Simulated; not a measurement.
GaP built on the wurtzite prototype, relaxed with r2SCAN, was run in a PAW code under altered settings. All numbers are computed, without spin polarisation but where a row says otherwise.

```
CELL_PARAMETERS angstrom
3.84211 0.00000 0.00000
-1.92106 3.32737 0.00000
0.00000 0.00000 6.33699
ATOMIC_POSITIONS crystal
Ga 0.33333 0.66667 0.00059
Ga 0.66667 0.33333 0.50059
P 0.33333 0.66667 0.37441
P 0.66667 0.33333 0.87441
```

The base run's other keys:
```yaml
kpoints:
  mp_grid: { grid: [6, 6, 2] }
hamiltonian:
  xc: hse06
scf:
  occupations: { method: fixed }
  n_extra_bands: 5
```

It takes 16 iterations with 1581 plane waves at 420 eV and 14 k points, and leaves a mean stress of +0.63 GPa. The gap over this mesh is 2.175 eV.

Outcomes, with energy and stress as changes against the base:
```csv
setting,outcome,ΔF (meV/atom),Δ mean stress (GPa),gap on the mesh (eV),iterations
hamiltonian.xc: hf,converged,–,+4.9,7.643,28
scf.exx.ecutfock_ratio: 2,converged,0.0,0.0,2.175,16
scf.mixing.beta: 1.9,refused,–,–,–,–
scf.convergence.dr2_threshold: 0.0001,"converged, warned",0.0,0.0,2.175,16
```
A dash marks a value that wasn't obtained or can't be compared. Stress is positive in compression. The base's mesh is coarse for a hybrid, so its own values aren't converged.

- hamiltonian.xc: hf. The mean stress moves by +4.9 GPa and the gap on the mesh by +5.468 eV (to 7.643). It's another functional on the same cell, so totals aren't comparable.
- scf.mixing.beta: 1.9. The program doesn't start. Error: invalid value for `scf.mixing.beta`: must be finite and in (0, 1]; got 1.9
- scf.convergence.dr2_threshold: 0.0001. It converges in 16 iterations, as the base does. Even so loose a threshold leaves the results unchanged here, which can't be counted on. Warned: force scf threshold loose.

Within 1 meV an atom, 0.1 GPa and 0.005 eV of the base stay: scf.exx.ecutfock_ratio: 2; scf.convergence.dr2_threshold: 0.0001.

The meshes of the hybrids are coarse, so their gaps aren't converged to the digits shown.

Run times: 4 of the runs behind this (inputs of 4 atoms) needed 23 to 39 s of wall time each, on 4 threads (processor not recorded). Of these: HSE06 single point, 23 s. Launch command: `dft run input.yaml --threads 4 --pin off --max-ram 3686MiB --backend cpu --events-out ev --progress --plain --runs-dir out`. The program was a development build.
